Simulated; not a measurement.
La2InGe2: input and output

The input, for the program (plane waves, PAW):

```yaml
crystal:
  lattice:
    - [7.504873, 0.0, 0.0]
    - [0.0, 7.504873, 0.0]
    - [0.0, 0.0, 4.302689]
  atoms:
    - { symbol: La, position: [0.17773, 0.67773, 0.5] }
    - { symbol: La, position: [0.32227, 0.17773, 0.5] }
    - { symbol: La, position: [0.82227, 0.32227, 0.5] }
    - { symbol: La, position: [0.67773, 0.82227, 0.5] }
    - { symbol: In, position: [0.0, 0.0, 0.0] }
    - { symbol: In, position: [0.5, 0.5, 0.0] }
    - { symbol: Ge, position: [0.37749, 0.87749, 0.0] }
    - { symbol: Ge, position: [0.12251, 0.37749, 0.0] }
    - { symbol: Ge, position: [0.62251, 0.12251, 0.0] }
    - { symbol: Ge, position: [0.87749, 0.62251, 0.0] }
  symmetry: { tolerance: 0.0003 }
kpoints:
  mp_grid: { grid: [5, 5, 8], shift: [0, 0, 0] }
  band_path:
    path:
      - [0.0, 0.0, 0.0]
      - [0.0, 0.5, 0.0]
      - [0.5, 0.5, 0.0]
      - [0.0, 0.0, 0.0]
      - [0.0, 0.0, 0.5]
      - [0.0, 0.5, 0.5]
      - [0.5, 0.5, 0.5]
      - [0.0, 0.0, 0.5]
      - [0.0, 0.5, 0.0]
      - [0.0, 0.5, 0.5]
      - [0.5, 0.5, 0.0]
    npoints: 6
magnetization:
  spin_polarized: false
scf:
  occupations: { method: fermi_dirac }
  lower_state_search: "off"
  max_iter: 200
hamiltonian:
  pseudopotentials: { kind: paw }
  xc: pbe
basis:
  ecutwfc: 420
  fft_grid_basis: typed
output:
  forces: true
  stress: true
  eigenvalues: true
  bader: true
  populations: true
  elf: true
  write_potential: true
  volumetric_format: npy
  dos:
    e_range: [-12, 8]
    de: 0.05
    projected: { site_lists: { Ge: [Ge], In: [In], La: [La] } }
checkpoint:
  read: saved_state
```

The run starts from an earlier solution of this cell. 

Excerpt of what it printed:

```
La: projections on atomic orbitals take those of the free atom [Kr 4d10] 4f0 5s2 5p6 5d1 6s2, of charge +0.00 (hamiltonian.pseudopotentials.projection_atoms); the dataset's partial waves leave at most 1.9e-5 of an orbital's norm unspanned inside its sphere
Pseudopotentials: kind: paw
Pseudopotential: La, paw, valence charge 11, recommended cutoff 420 eV (normal), La.paw
Pseudopotential: In, paw, valence charge 13, recommended cutoff 420 eV (normal), In.paw
Pseudopotential: Ge, paw, valence charge 14, recommended cutoff 420 eV (normal), Ge.paw
Functional definition: PBE
  exchange = pbe_x(kappa = kappa, mu = beta*pi^2/3)
  correlation = pbe_c(beta = beta)
Crystal: 10 atoms, lattice volume = 242.341 Å³
Basis set: ecut = 420 eV, 4727 PW (Γ), exchange–correlation on 108×108×60 points (8 copies of the dense FFT grid, shifted against one another)
Bands: 76, of which v1, the nominal top of the filled ones, is band 63 counted from 1 (62 counted from 0)
Symmetry: 16 space group operations
Space group: P4/mbm (ITA 127), of the structure as read, at distance tolerance 1.9e-3 Å
k-points: 30 of 200
Initial density: read from a saved state, or passed on in memory by an earlier SCF of this step, an earlier step, the calling program or the single point that the run made first
Functional: x = pbe(κ = 0.804, μ = 0.2195), c = pbe(β = 0.0667)
SCF iter   1: F=—  Δρ=6.34e-4  dr2=1.01e-3
SCF iter   2: F=—  Δρ=3.76e-4  dr2=4.35e-4
SCF iter   3: F=—  Δρ=7.02e-5  dr2=1.70e-5
SCF iter   4: F=—  Δρ=3.31e-5  dr2=3.27e-6
SCF iter   5: F=—  Δρ=9.34e-6  dr2=3.00e-7
SCF iter   6: F=-53383.2564 eV  Δρ=4.03e-6  dr2=3.45e-8
Free energy (F): -53383.2564 eV
Harris-Foulkes:  -53383.2564 eV  (|F-HF|=1.60e-10)
Internal energy: -53383.0996 eV  (E = F + TS)
E sigma→0 (E₀):  -53383.1780 eV
Entropy (-TS):   -0.1567 eV (-15.675 meV/atom)
Fermi energy:    12.5264 eV
--- Per-component energies (eV) ---
  E_band       = -446.4986
  E_kinetic    = 1716.4032
  E_local      = -12785.2299  (includes V_loc(G=0)·N_el)
  E_nonlocal   = 2784.5383
  E_hartree    = 5500.8660
  E_xc         = -1300.8135
  E_vxc        = -1061.3768  (∫ρ·V_xc dr)
  E_paw        = -38048.9522  (= ΣΔE_a)
  E_vpaw       = -2102.5753  (= ΣTr[D̂ρ^β])
  E_aug_tail   = 0.0014  (compensation charges beyond the density's cutoff)
  E_ewald      = -11249.9129
  E_smearing   = -0.1567  (= −TS)
--- Forces (eV/Å), atoms counted from 1 ---
  atom   1  La    -0.0191    -0.0191     0.0000
  atom   2  La     0.0191    -0.0191     0.0000
  atom   3  La     0.0191     0.0191     0.0000
  atom   4  La    -0.0191     0.0191     0.0000
  atom   5  In     0.0000     0.0000     0.0000
  atom   6  In     0.0000     0.0000     0.0000
  atom   7  Ge     0.2185     0.2185     0.0000
  atom   8  Ge    -0.2185     0.2185     0.0000
  atom   9  Ge    -0.2185    -0.2185     0.0000
  atom  10  Ge     0.2185    -0.2185     0.0000
--- Stress (GPa, compression-positive) ---
        6.0044       0.0000       0.0000
        0.0000       6.0044       0.0000
        0.0000       0.0000       8.1794
  P = ⅓ Tr σ = 6.7294 GPa (67.294 kbar)
--- Löwdin populations: 10 sites ---
  site symbol       q [e]
     0     La     10.8225
     1     La     10.8225
     2     La     10.8225
     3     La     10.8225
     4     In     13.0433
     5     In     13.0433
     6     Ge     14.1190
     7     Ge     14.1190
     8     Ge     14.1190
     9     Ge     14.1190
  spilling = 0.0012 (of n_electrons = 126.0000)
```

Total energies depend on the potentials used, so only differences within one code and one set of settings carry meaning.

Origin: a known structure type with other elements, at an estimated volume, so it need not be a known compound. Caveats: f levels without a U or exact exchange are poorly placed.

Timing: the run behind this (10 atoms in its input) needed 3 min on one thread (processor not recorded). The program was a development build.
